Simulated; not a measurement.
**CdBr2 (fluorite): gap against strain (epitaxial in the xy plane)**

CdBr2 in the fluorite structure, relaxed with r2SCAN, then strained (epitaxial in the xy plane; changes of length per length, axes as in the cell below) with the atoms relaxed again within the symmetry that is left. The symmetry is Fm-3m (No. 225, cubic); conventional cell a = 6.941 Å, 27.86 Å³ an atom. Cd is surrounded by 8 Br at 3.01 Å; Br is surrounded by 4 Cd at 3.01 Å. These are computed values for a spin-unpolarised cell that may be hypothetical; none is a measurement.

```yaml
crystal:
  lattice:
    - [0.00000, 3.47043, 3.47043]
    - [3.47043, 0.00000, 3.47043]
    - [3.47043, 3.47043, 0.00000]
  atoms:
    - { symbol: Cd, position: [0.00000, 0.00000, 0.00000] }
    - { symbol: Br, position: [0.25000, 0.25000, 0.25000] }
    - { symbol: Br, position: [0.75000, 0.75000, 0.75000] }
```

Gaps are the least over each mesh (r2SCAN 6×6×6, HSE06 4×4×4 when unstrained) and the special points, which keep their unstrained names; stress is the change from the unstrained cell, compression positive.

| strain (%) | free normal strain (%) | gap, r2SCAN (eV) | gap, HSE06 (eV) | edges, HSE06 | in-plane stress, r2SCAN (GPa) | energy rise, r2SCAN (meV/atom) |
| --- | --- | --- | --- | --- | --- | --- |
| 0.0 | 0.00 | 0.925 | 1.408 | X → Γ | 0.00 | 0.0 |
| +3.0 | -0.63 | 0.574 | 1.056 | X → Γ | -3.10 | 17.5 |
| +3.54 | -0.70 | 0.513 | 0.995 | X → Γ | -3.56 | 23.9 |
| +3.82 | -0.72 | 0.483 | 0.964 | X → Γ | -3.79 | 27.6 |

The runs are scalar-relativistic, without spin-orbit coupling.

The meshes of the hybrids are coarse, so their gaps aren't converged to the digits shown.

Wall times with 3 atoms in the input: r2SCAN single point (4 runs), 2.4 to 15 s each; HSE06 single point (4 runs), 21 s to 3.9 min each. They ran on 2 to 4 threads (processor not recorded). The times give a sense of scale, and aren't a controlled comparison. The program was a development build.
